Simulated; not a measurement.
## W$_{2}$Cl$_{3}$: computed properties

Computed with DFT PBE, scalar-relativistic, plane waves, PAW.

Cutoff 420 eV; k points 12×12×4 on the computed 5-atom cell (Γ-centred); Gaussian smearing, width 0.10 eV; no spin polarisation.

The structure is relaxed at this level of theory with its symmetry kept, and needn't be the ground state of this composition.

```
W Cl
1.0
     3.14068    0.00000    0.00000
    -1.57034    2.71991    0.00000
     0.00000    0.00000   11.73420
W Cl
2 3
Direct
  0.33333 0.66667 0.58159
  0.66667 0.33333 0.41841
  0.66667 0.33333 0.73226
  0.33333 0.66667 0.26774
  0.00000 0.00000 0.00000
```

| Property | Result |
| --- | --- |
| Space group | P-3m1 (No. 164) |
| Volume per atom | 20.05 Å³ |
| Formation energy from the elements' standard states (uncorrected) | -0.135 eV/atom |
| Kohn–Sham band gap | none (metal) |
| Density of states at the Fermi level | 4.2 states/eV per cell |
| Orbital (Löwdin) character within 0.5 eV of the Fermi level | Cl 3p 52 %, W 5d 45 % |
| Bader charge by site (e) | W (2 in the cell) 0.61, Cl (2 in the cell) -0.51, Cl (1 in the cell) -0.20 |

Spin-orbit coupling is left out, which matters for the bands of heavy elements. The cell holds layers, chains or molecules and no dispersion correction was added, so their binding is poorly described.

The cell was found from a proposed guess, not taken from experiment. Löwdin shares on free-atom orbitals overweight diffuse shells.

Wall-clock times with 5 atoms in the input, where recorded: PBE cell relaxation (2 runs), 29 to 83 s each; PBE single point, 1.8 min. They ran on one thread of Intel Xeon at 2.7 GHz. Launch command: `dft run input.yaml --threads 1 --pin off --max-ram 2560MiB --backend cpu --events-out ev --progress --plain --runs-dir out`. Each time covers all that its run computed. The hosts were shared, and the program was a development build.
